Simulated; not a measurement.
**Zr2S: relaxed-ion elastic tensor**

Level of theory: DFT PBE, scalar-relativistic, plane waves, PAW. Cutoff 420 eV, 18×18×8 k-points (Γ-centred), Fermi-Dirac smearing of 0.15 eV. No spin polarisation.

Relaxed structure:
```
Zr S
1.0
     3.54898    0.00000    0.00000
    -1.77449    3.07350    0.00000
     0.00000    0.00000    5.59570
Zr S
2 1
Direct
  0.33333 0.66667 0.27621
  0.66667 0.33333 0.72379
  0.00000 0.00000 0.00000
```

It was reached by relaxing an invented guess, and it needn't be the stable form of this composition. In a metal, frequencies and elastic constants depend on the k mesh and the smearing, soft modes and shear constants most.

Problem. Give the relaxed-ion elastic constants (GPa, Voigt order xx yy zz yz xz xy, on the Cartesian axes of the cell above).

Solution.
C11 = 181.3, C12 = 71.0, C13 = 92.2, C14 = -35.3, C22 = 181.3, C23 = 92.2, C24 = 35.3, C33 = 199.0, C44 = 61.8, C55 = 61.8, C56 = -35.3, C66 = 55.1 GPa; the others vanish.

Problem. Is the crystal stable against homogeneous strain?

Solution. Yes: the least eigenvalue of the tensor is 23.0 GPa.

Problem. And the moduli of a polycrystal (Hill averages)?

Solution. B = 119 GPa, G = 47 GPa, E = 125 GPa, ν = 0.32.

A run of the PBE elastic-constant calculation behind this (3 atoms in its input) took 17 min (wall time) on one thread of Arm Neoverse V2, with a peak memory of 1 GiB. Command: `dft run input.yaml --threads 1 --pin off --max-ram 2560MiB --backend cpu --events-out ev --progress --plain --runs-dir out`. The host was shared, so the time is rough. The program was a development build.
